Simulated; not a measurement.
# Structures of Hg$_{3}$Ge: which is lowest?

Plane-wave DFT with scalar-relativistic PAW potentials, cutoff 420 eV, Γ-centred meshes chosen by cell and gap, Gaussian smearing with energies taken to zero width. Every cell was relaxed (cell and atoms) in a run of its own, within the symmetry of its start. Functional: PBE.

Relaxed structures (starts from databases or built by putting these elements on another compound's sites):
A. Pm-3m, 4 atoms in the computed cell, a = 4.542 Å; sites (symmetry × multiplicity) Ge m-3m × 1, Hg 4/mm.m × 3; start: built
B. Pm-3n, 8 atoms in the computed cell, a = 5.783 Å; sites (symmetry × multiplicity) Ge m-3. × 2, Hg -4m.2 × 6; start: built

Rank them by energy. Could pressure change the order?

```csv
structure,group,E − E(lowest) (meV/atom),V (Å³/atom),gap on mesh (eV)
A,Pm-3m,0.0,23.43,0.00
B,Pm-3n,9.8,24.18,0.00
```

A is lowest, 10 meV/atom under B. The lowest is also the densest of these, so pressure wouldn't bring one of the others in at first order. Other structures may lie lower than all of these, and vibrations aren't counted.

Spin-orbit coupling is left out, which matters for the bands of heavy elements.

Of two timed runs behind this (PBE cell relaxation; inputs of 4 to 8 atoms), the shorter took 43 s of wall time and the longer 1.7 min, on one thread of Arm Neoverse V2. Launch command: `dft run input.yaml --threads 1 --pin off --max-ram 2560MiB --backend cpu --events-out ev --progress --plain --runs-dir out`. The hosts were shared, and the program was a development build.
